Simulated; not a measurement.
A trial cell of Na3Sb, before relaxation:

```cif
data_structure
_symmetry_space_group_name_H-M 'P 1'
_symmetry_Int_Tables_number 1
_cell_length_a 5.5207
_cell_length_b 5.5207
_cell_length_c 5.5207
_cell_angle_alpha 109.471
_cell_angle_beta 109.471
_cell_angle_gamma 109.471
_cell_volume 129.53
loop_
_atom_site_label
_atom_site_type_symbol
_atom_site_fract_x
_atom_site_fract_y
_atom_site_fract_z
_atom_site_occupancy
Na1 Na 0.00000 0.50000 0.50000 1
Na2 Na 0.50000 0.00000 0.50000 1
Na3 Na 0.50000 0.50000 0.00000 1
Sb1 Sb 0.00000 0.00000 0.00000 1
```

Method: DFT PBE, scalar-relativistic, plane waves, PAW. Cutoff 420 eV, Gaussian smearing, Γ-centred meshes. Cell and atoms relax first on a coarse mesh and then on a finer one. In between, the cell is made exact in the group found at 0.06 Å. In metals the finer mesh still leaves noise of several meV/atom or more. The steps can't lower the symmetry of their start. No spin polarisation.

A guess keeps its type if space group and coordination stay and the shape of the cell changes little (axis ratios within about 15 %, angles within 6°); the volume may change.

Question: Will the relaxed cell still be of the starting type?

Answer: It keeps its type: symmetry leaves only the cell edge free. The symmetry stays Im-3m (No. 229). The volume per atom shrinks by 5.8 %, from 32.4 to 30.5 Å³. The shortest distance goes from 3.19 Å (Na–Sb and Na–Na) to 3.12 Å (Na–Sb and Na–Na). Counting neighbours within 15 % of an atom's shortest distance, the start has Na 6, Sb 6 and the end Na 6, Sb 6.

The zero of energy is the elements' standard structures at the same level; no fitted shifts are applied.

Question: At what energy does it end?

Answer: −0.21 eV/atom. It lies below the elements, which doesn't yet make it stable against other compounds or structures.

The last run used a 10×10×10 mesh for its 4-atom cell and Gaussian smearing of 0.10 eV. These runs have no spin–orbit coupling, which can matter for Sb. A structure relaxed within its symmetry needn't be a true minimum.

Wall times with 4 atoms in the input, where recorded: PBE single point, 2.1 s; PBE cell relaxation (2 runs), 6.5 to 21 s each. They ran on one thread of Arm Neoverse V1. Launch command: `dft run input.yaml --threads 1 --pin off --max-ram 2048MiB --backend cpu --events-out ev --progress --plain --runs-dir out`. Each time covers all that its run computed. The hosts were shared, and the program was a development build.
